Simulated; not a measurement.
WC:

```xyz
2
Lattice="1.6403 -2.1180 0.0000 1.6403 2.1180 0.0000 0.0000 0.0000 4.3094" Properties=species:S:1:pos:R:3 pbc="T T T"
W     1.6403    0.0000    2.1547
C     0.0000    0.0000    0.0000
```

The cell was built by a generator and needn't be a form met in nature.

| Item | Value |
| --- | --- |
| Program | unnamed code |
| Task | relaxation of cell and atoms |
| Functional | PBE |
| Dispersion | D3(BJ) |
| Potentials or basis | built-in PAW |
| Cutoff | 420 eV (not typed: the program's choice for these potentials) |
| k mesh | 10 × 10 × 6 |
| Occupations | fermi-dirac, width 0.05 eV |
| Spin | no spin polarisation |

At the start: volume 14.97 Å³/atom.

Q: Where does the relaxation end?

A: It ends after 18 steps and the volume is 11.39 Å³/atom (-24.0 %); space group Cmmm (No. 65, to 0.05 Å).

Step by step:
| step | energy change (eV) | largest force (eV/Å) | volume (Å³) |
| --- | --- | --- | --- |
| 1 | 0.0000 | 0.0000 | 29.94 |
| 2 | -0.7860 | 0.0000 | 27.51 |
| 3 | -1.5134 | 0.0000 | 25.62 |
| 4 | -2.2725 | 0.0000 | 24.15 |
| 5 | -2.9605 | 0.0000 | 22.80 |
| 6 | -3.5056 | 0.0000 | 22.53 |
| 7 | -3.8899 | 0.0000 | 21.35 |
| 8 | -4.0082 | 0.0000 | 21.99 |
| 9 | -4.0531 | 0.0000 | 22.51 |
| 10 | -4.0535 | 0.0000 | 22.65 |
| 11 | -4.0541 | 0.0000 | 22.61 |
| 12 | -4.0541 | 0.0000 | 22.61 |
| 13 | -4.0541 | 0.0000 | 22.61 |
| 14 | -4.0672 | 0.0000 | 22.61 |
| 15 | -4.0683 | 0.0000 | 22.74 |
| 16 | -4.0683 | 0.0000 | 22.77 |
| 17 | -4.0683 | 0.0000 | 22.77 |
| 18 | -4.0686 | 0.0000 | 22.77 |

Final structure:
```yaml
crystal:
  lattice:
    - [1.47254, -2.57126, 0.00000]
    - [1.47254, 2.57126, 0.00000]
    - [0.00000, 0.00000, 3.00703]
  atoms:
    - { symbol: W, position: [0.50000, 0.50000, 0.50000] }
    - { symbol: C, position: [0.00000, 0.00000, 0.00000] }
```

Caveat: the volume moved by over 15 %; the plane-wave basis is chosen anew once the cell has moved, so the energies of steps on either side of that aren't comparable; pairwise dispersion overbinds metals, which lowers pressure and volume.

The PBE+D3(BJ) cell relaxation behind this (2 atoms in its input) took 22 s (wall time) on 2 threads of Arm Neoverse V2, with a peak memory of 0.34 GiB. The command was `dft run input.yaml --threads 2 --pin off --max-ram 5632MiB --backend cpu --events-out ev --progress --plain --runs-dir out`. The host was shared with other jobs. The program was a development build.
